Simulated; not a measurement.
Computed with DFT PBE, scalar-relativistic, plane waves, PAW. Settings: cutoff 420 eV, Γ-centred meshes spaced at most about 0.3 Å⁻¹, and about 0.25 Å⁻¹ or finer for metals (2π included), Gaussian smearing. No spin polarisation.

All energies are static (0 K, no zero-point motion).

Question: Order these relaxed structures of Sc2Si2Se by energy, lowest first, with the energy over the lowest of them.
A.

```cif
data_structure
_symmetry_space_group_name_H-M 'P-6m2'
_symmetry_Int_Tables_number 187
_cell_length_a 3.4589
_cell_length_b 3.4589
_cell_length_c 9.7809
_cell_angle_alpha 90.000
_cell_angle_beta 90.000
_cell_angle_gamma 120.000
_cell_volume 101.34
loop_
_atom_site_label
_atom_site_type_symbol
_atom_site_symmetry_multiplicity
_atom_site_Wyckoff_symbol
_atom_site_fract_x
_atom_site_fract_y
_atom_site_fract_z
_atom_site_occupancy
Sc1 Sc 2 h 0.33333 0.66667 0.81658 1
Si1 Si 2 g 0.00000 0.00000 0.38061 1
Se1 Se 1 e 0.66667 0.33333 0.00000 1
```

B.

```cif
data_structure
_symmetry_space_group_name_H-M 'I4/mmm'
_symmetry_Int_Tables_number 139
_cell_length_a 3.5429
_cell_length_b 3.5429
_cell_length_c 14.8429
_cell_angle_alpha 90.000
_cell_angle_beta 90.000
_cell_angle_gamma 90.000
_cell_volume 186.31
loop_
_atom_site_label
_atom_site_type_symbol
_atom_site_symmetry_multiplicity
_atom_site_Wyckoff_symbol
_atom_site_fract_x
_atom_site_fract_y
_atom_site_fract_z
_atom_site_occupancy
Sc1 Sc 4 e 0.00000 0.00000 0.39320 1
Si1 Si 4 d 0.00000 0.50000 0.25000 1
Se1 Se 2 a 0.00000 0.00000 0.00000 1
```

C.

```cif
data_structure
_symmetry_space_group_name_H-M 'I4/mmm'
_symmetry_Int_Tables_number 139
_cell_length_a 5.3474
_cell_length_b 5.3474
_cell_length_c 11.3315
_cell_angle_alpha 90.000
_cell_angle_beta 90.000
_cell_angle_gamma 90.000
_cell_volume 324.01
loop_
_atom_site_label
_atom_site_type_symbol
_atom_site_symmetry_multiplicity
_atom_site_Wyckoff_symbol
_atom_site_fract_x
_atom_site_fract_y
_atom_site_fract_z
_atom_site_occupancy
Sc1 Sc 4 e 0.00000 0.00000 0.27959 1
Si1 Si 4 d 0.00000 0.50000 0.25000 1
Se1 Se 2 b 0.50000 0.50000 0.00000 1
```

D.

```cif
data_structure
_symmetry_space_group_name_H-M 'P-3m1'
_symmetry_Int_Tables_number 164
_cell_length_a 3.7405
_cell_length_b 3.7405
_cell_length_c 7.9107
_cell_angle_alpha 90.000
_cell_angle_beta 90.000
_cell_angle_gamma 120.000
_cell_volume 95.85
loop_
_atom_site_label
_atom_site_type_symbol
_atom_site_symmetry_multiplicity
_atom_site_Wyckoff_symbol
_atom_site_fract_x
_atom_site_fract_y
_atom_site_fract_z
_atom_site_occupancy
Sc1 Sc 2 d 0.66667 0.33333 0.79380 1
Si1 Si 2 d 0.66667 0.33333 0.43357 1
Se1 Se 1 a 0.00000 0.00000 0.00000 1
```

Answer: D (0 meV/atom), B (130 meV/atom), A (412 meV/atom), C (992 meV/atom). Forms: D P-3m1; B I4/mmm; A P-6m2; C I4/mmm. Counting Se or Si atoms around Sc (for each partner element, those within 1.25 times its shortest distance or 1.15 times the sum of covalent radii, where it is the nearest in units of that sum or under 1.3): D has Sc 7; B has Sc 8; A has Sc 6; C has Sc 5. D holds Si–Si nets (shortest 2.40 Å); B holds Si–Si nets (shortest 2.51 Å); A holds Si–Si pairs (shortest 2.34 Å) (bonds between like non-metal atoms; other contacts aren't counted). All come from invented guesses. Shaken at random and relaxed again, D came back.

Cells without such a test can be saddle points. Some structure types and database cells were kept out of the candidates from the start, so a known form may be missing.
